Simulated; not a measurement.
# IrSe2 (P1): convergence with k mesh

Aim: find how far k mesh must go before the results for IrSe2 settle, at r2SCAN. This setting moves, with any that are tied to it; all else stays.

All numbers are computed with an electronic-structure code; they aren't measurements. Logs are shortened: lines on timing, memory, paths and dates and some standing lists are left out, and cuts for length are marked.

## 1. The cell of the first run

The typed cell holds 3 atoms: a = 5.041 Å, b = 5.041 Å, c = 2.957 Å, α = 90.00°, β = 90.00°, γ = 120.00°.

The cell was built by a generator and needn't be a form met in nature.

The cell isn't the ideal one: atoms moved at random, drawn with an rms of 0.05 Å.

## 2. With k mesh 2 × 2 × 3

The input, input.yaml:

```yaml
crystal:
  lattice:
    - [5.04136151, 0.0, 0.0]
    - [-2.52068075, 4.36594714, 0.0]
    - [0.0, 0.0, 2.95713512]
  atoms:
    - { symbol: Ir, position: [-0.002909, -0.001745, 0.001931] }
    - { symbol: Se, position: [0.659546, 0.331752, 0.503812] }
    - { symbol: Se, position: [0.331719, 0.672058, 0.503231] }
hamiltonian:
  xc: r2scan
  pseudopotentials: { kind: paw }
kpoints:
  mp_grid: { grid: [2, 2, 3] }
scf:
  occupations: { method: fermi_dirac, width: 0.1 }
output:
  forces: true
  stress: true
  eigenvalues: true
```

Potentials or basis: built-in PAW.

Launch:

```console
dft run input.yaml --threads 2 --pin off --max-ram 5632MiB --backend cpu --events-out ev --progress --plain --runs-dir out
```

Run time: 3 s. Hardware: 2 threads of Intel Xeon 6975P-C (Granite Rapids), shared host; peak memory 0.49 GiB.

What came out:

| Property | Result |
| --- | --- |
| Free energy | -22900.9230 eV |
| Pressure | -15.1 GPa |
| Largest force | 0.135 eV/Å |
| Band gap on the k mesh | none (metal or under the smearing width) |

## 3. With k mesh 3 × 3 × 4

input.yaml, as its differences from that of step 2:

```diff
@@ -13,3 +13,3 @@
 kpoints:
-  mp_grid: { grid: [2, 2, 3] }
+  mp_grid: { grid: [3, 3, 4] }
 scf:
```

Potentials or basis: built-in PAW.

Launch:

```console
dft run input.yaml --threads 2 --pin off --max-ram 5632MiB --backend cpu --events-out ev --progress --plain --runs-dir out
```

Run time: 3.6 s. Hardware: 2 threads of Intel Xeon 6975P-C (Granite Rapids), shared host; peak memory 0.51 GiB.

What came out:

```
Free energy            : -22900.9645 eV
Pressure               : -15.6 GPa
Largest force          : 0.154 eV/Å
Band gap on the k mesh : none (metal or under the smearing width)
```

## 4. With k mesh 4 × 4 × 5

input.yaml, as its differences from that of step 3:

```diff
@@ -13,3 +13,3 @@
 kpoints:
-  mp_grid: { grid: [3, 3, 4] }
+  mp_grid: { grid: [4, 4, 5] }
 scf:
```

Launch:

```console
dft run input.yaml --threads 2 --pin off --max-ram 5632MiB --backend cpu --events-out ev --progress --plain --runs-dir out
```

It took 4.9 s on 2 threads of Intel Xeon 6975P-C (Granite Rapids), shared host; peak memory 0.54 GiB.

What came out:

```
Free energy            : -22900.6275 eV
Pressure               : -14.3 GPa
Largest force          : 0.211 eV/Å
Band gap on the k mesh : none (metal or under the smearing width)
```

## 5. With k mesh 5 × 5 × 7

input.yaml, as its differences from that of step 4:

```diff
@@ -13,3 +13,3 @@
 kpoints:
-  mp_grid: { grid: [4, 4, 5] }
+  mp_grid: { grid: [5, 5, 7] }
 scf:
```

Launch:

```console
dft run input.yaml --threads 2 --pin off --max-ram 5632MiB --backend cpu --events-out ev --progress --plain --runs-dir out
```

Run time: 8.6 s. Hardware: 2 threads of Intel Xeon 6975P-C (Granite Rapids), shared host; peak memory 0.58 GiB.

What came out:

```yaml
Free_energy: -22900.7182 eV
Pressure: -15.1 GPa
Largest_force: 0.157 eV/Å
Band_gap_on_the_k_mesh: none (metal or under the smearing width)
```

## 6. With k mesh 6 × 6 × 8

input.yaml, as its differences from that of step 5:

```diff
@@ -13,3 +13,3 @@
 kpoints:
-  mp_grid: { grid: [5, 5, 7] }
+  mp_grid: { grid: [6, 6, 8] }
 scf:
```

Potentials or basis: built-in PAW.

Launch:

```console
dft run input.yaml --threads 2 --pin off --max-ram 5632MiB --backend cpu --events-out ev --progress --plain --runs-dir out
```

It took 14 s on 2 threads of Intel Xeon 6975P-C (Granite Rapids), shared host; peak memory 0.66 GiB.

Results (log left out):

```
Free energy            : -22900.7122 eV
Pressure               : -15.0 GPa
Largest force          : 0.152 eV/Å
Band gap on the k mesh : none (metal or under the smearing width)
```

## 7. With k mesh 7 × 7 × 10

input.yaml, as its differences from that of step 6:

```diff
@@ -13,3 +13,3 @@
 kpoints:
-  mp_grid: { grid: [6, 6, 8] }
+  mp_grid: { grid: [7, 7, 10] }
 scf:
```

Launch:

```console
dft run input.yaml --threads 2 --pin off --max-ram 5632MiB --backend cpu --events-out ev --progress --plain --runs-dir out
```

Wall time 21 s (2 threads of Intel Xeon 6975P-C (Granite Rapids), shared host); peak memory 0.82 GiB.

Results (log left out):

```
Free energy            : -22900.6873 eV
Pressure               : -14.8 GPa
Largest force          : 0.163 eV/Å
Band gap on the k mesh : none (metal or under the smearing width)
```

## 8. With k mesh 8 × 8 × 12

input.yaml, as its differences from that of step 7:

```diff
@@ -13,3 +13,3 @@
 kpoints:
-  mp_grid: { grid: [7, 7, 10] }
+  mp_grid: { grid: [8, 8, 12] }
 scf:
```

Launch:

```console
dft run input.yaml --threads 2 --pin off --max-ram 5632MiB --backend cpu --events-out ev --progress --plain --runs-dir out
```

It took 40 s on 2 threads of Intel Xeon 6975P-C (Granite Rapids), shared host; peak memory 1 GiB.

The run converged. Its results:

```yaml
Free_energy: -22900.6888 eV
Pressure: -14.9 GPa
Largest_force: 0.163 eV/Å
Band_gap_on_the_k_mesh: none (metal or under the smearing width)
```

## 9. With k mesh 10 × 10 × 15

input.yaml, as its differences from that of step 8:

```diff
@@ -13,3 +13,3 @@
 kpoints:
-  mp_grid: { grid: [8, 8, 12] }
+  mp_grid: { grid: [10, 10, 15] }
 scf:
```

Potentials or basis: built-in PAW.

Launch:

```console
dft run input.yaml --threads 2 --pin off --max-ram 5632MiB --backend cpu --events-out ev --progress --plain --runs-dir out
```

Output:

```text
Warning: RAYON_NUM_THREADS=2 ignored (pool sized by the plan → 2); use --threads N
Engine: dft, x86_64-unknown-linux-gnu
Pseudopotentials: kind: paw
Pseudopotential: Ir, paw, valence charge 17, recommended cutoff 500 eV (meta_gga), Ir.paw
Pseudopotential: Se, paw, valence charge 16, recommended cutoff 500 eV (meta_gga), Se.paw
Functional definition: r2SCAN
  parameter k0 = 0.174
  parameter k1 = 0.065
  parameter a1 = 4.9479
  exchange = r2scan_x(k0 = k0, k1 = k1, a1 = a1)
  correlation = r2scan_c
Crystal: 3 atoms, lattice volume = 65.087 Å³
Basis set: ecut = 500 eV, 1685 PW (Γ), exchange–correlation on 160×160×96 points (64 copies of the dense FFT grid, shifted against one another)
Bands: 30, of which v1, the nominal top of the filled ones, is band 25 counted from 1 (24 counted from 0)
Symmetry: 1 space group operations
Space group: P1 (ITA 1), of the structure as read, at distance tolerance 4.0e-5 Å
k-points: 752 of 1500 (time reversal used)
Non-local potential: Ir, projectors of the file, l = 0: 3, l = 1: 2, l = 2: 2, l = 3: 1
Non-local potential: Se, projectors of the file, l = 0: 2, l = 1: 2, l = 2: 3, l = 3: 1
PAW form: soft (Blöchl's): semilocal exchange-correlation on the pseudo side does not see the compensation charge
PAW frozen core: Ir, regenerated for the run's functional (the file was generated under x = pbe(κ = 0.804, μ = 0.2195149727645171), c = pbe(β = 0.06672455060314922))
PAW frozen core: Se, regenerated for the run's functional (the file was generated under x = pbe(κ = 0.804, μ = 0.2195149727645171), c = pbe(β = 0.06672455060314922))
PAW one-centre angular grid: Ir, 590 points (default); XC on 160 Gauss nodes
PAW one-centre angular grid: Se, 590 points (default); XC on 160 Gauss nodes
Initial density: superposition of atomic densities (neutral atoms: chi_scale 0, normalization atom), corrected by the library's trained network
Initial wavefunctions: pseudopotential atomic-orbital guess
Functional: x = r2scan, c = r2scan; τ floored in thin density (d = 2e-4 eV/Å³)
[... 13 lines left out ...]
Harris-Foulkes:  -22900.691685 eV  (|F-HF|=1.30e-8)
Internal energy: -22900.544309 eV  (E = F + TS)
E sigma→0 (E₀):  -22900.617997 eV
Entropy (-TS):   -0.147376 eV (-49.125 meV/atom)
Fermi energy:    11.493525 eV
--- Per-component energies (eV) ---
  E_band       = -1005.515292
  E_kinetic    = 850.619802
  E_local      = -5848.365727  (includes V_loc(G=0)·N_el)
  E_nonlocal   = -1109.490527
  E_hartree    = 2718.826072
  E_xc         = -443.703358
  E_vxc        = -533.782935  (∫ρ·V_xc dr)
  E_paw        = -13103.547307  (= ΣΔE_a)
  E_vpaw       = 166.829711  (= ΣTr[D̂ρ^β])
  E_aug_tail   = -0.000436  (compensation charges beyond the density's cutoff)
  E_vtau       = 31.026056  (kinetic-family band-sum trace: ∫τ·v_τ [+ j·A + Jᵃ·Aᵃ] dr)
  E_ewald      = -5961.036395
  E_core_change = -3.846434  (= ΣΔE_core)
  E_smearing   = -0.147376  (= −TS)
  E_closure    = -0.000000  (closes the sum)
  Σ components = -22900.691685   (vs F -22900.691685, Δ=0.00e0)
--- Forces (eV/Å), atoms counted from 1 ---
  atom   1  Ir     0.09921522    -0.08930338    -0.01469195
  atom   2  Se    -0.08683642    -0.07124547     0.00953091
  atom   3  Se    -0.01233349     0.16050876     0.00515908
  max |Σ_I F_I| component: 4.53e-5 eV/Å
--- Stress (GPa, compression-positive) ---
      -15.430956      -0.165757       0.001515
       -0.165757     -14.520350      -0.000993
        0.001515      -0.000993     -14.736839
  P = ⅓ Tr σ = -14.8960 GPa (-148.960 kbar)
--- Band table (eV; the first three rows and the last of 752) ---
  k-point 0: bands = ["-81.4469", "-38.0766", "-38.0756", "-38.0695", "-38.0690", "-38.0514", "-38.0500", "-38.0475", "-38.0439", "-38.0432", "-38.0406", "-37.7552", "-37.7441", "-37.6645", "-4.3115", "-1.3030", "5.9000", "6.0321", "7.9705", "9.3823", "9.6079", "11.3848", "11.4733", "11.4908", "11.5352", "11.5937", "12.4804", "14.4506", "20.0030", "20.1512"]
  k-point 1: bands = ["-81.4466", "-38.0765", "-38.0756", "-38.0695", "-38.0689", "-38.0507", "-38.0502", "-38.0477", "-38.0434", "-38.0433", "-38.0408", "-37.7545", "-37.7434", "-37.6723", "-4.2538", "-1.2480", "5.9581", "6.0907", "8.1171", "9.3421", "9.5580", "11.0390", "11.5115", "11.5178", "11.5417", "11.5727", "12.3722", "14.0160", "20.0456", "20.1888"]
  k-point 2: bands = ["-81.4457", "-38.0765", "-38.0755", "-38.0694", "-38.0688", "-38.0507", "-38.0488", "-38.0482", "-38.0439", "-38.0413", "-38.0413", "-37.7525", "-37.7415", "-37.6942", "-4.0843", "-1.0864", "6.1298", "6.2638", "8.5378", "9.2235", "9.4155", "10.0408", "11.4471", "11.5033", "11.6497", "11.6984", "12.3376", "12.9593", "20.1222", "20.2438"]
  k-point 751: bands = ["-81.4396", "-38.0782", "-38.0762", "-38.0690", "-38.0657", "-38.0540", "-38.0520", "-38.0468", "-38.0450", "-38.0328", "-38.0302", "-37.8402", "-37.7398", "-37.7287", "-1.8098", "-0.8326", "5.9381", "6.4353", "6.6679", "8.4150", "9.5742", "10.5627", "10.6375", "10.8111", "11.5381", "12.2535", "13.0163", "15.0734", "15.5213", "16.8147"]
```

It took 66 s on 2 threads of Intel Xeon 6975P-C (Granite Rapids), shared host; peak memory 1.6 GiB.

What came out:

| Property | Result |
| --- | --- |
| Free energy | -22900.6917 eV |
| Pressure | -14.9 GPa |
| Largest force | 0.161 eV/Å |
| Band gap on the k mesh | none (metal or under the smearing width) |

## 10. Result

```csv
k mesh,"energy less the tightest run, at zero smearing (meV/atom)",pressure (GPa),largest force (eV/Å),SCF cycles,CPU time (s),peak memory (GiB)
2 × 2 × 3,-72.21,-15.12,0.135,9,5.5,0.49
3 × 3 × 4,-92.43,-15.61,0.154,8,6.7,0.51
4 × 4 × 5,27.65,-14.33,0.211,9,9.6,0.54
5 × 5 × 7,-11.20,-15.13,0.157,8,16,0.58
6 × 6 × 8,-8.92,-15.05,0.152,8,26,0.66
7 × 7 × 10,2.16,-14.84,0.163,8,40,0.82
8 × 8 × 12,0.95,-14.91,0.163,8,75,1
10 × 10 × 15,0.00,-14.90,0.161,8,130,1.6
```

Against the tightest run, the energy stays within 1 meV/atom from 8 × 8 × 12 on; the pressure stays within 0.1 GPa from 7 × 7 × 10 on; the largest force stays within 0.005 eV/Å from 7 × 7 × 10 on. Meshes of other sizes hit other points, so gaps and Fermi surfaces needn't settle smoothly. The tightest run that finished is the yardstick and may itself not be fully converged.

Caveats: the PAW data sets come from PBE, with cores solved anew for the run's functional, which leaves a small shift of forces and pressure.
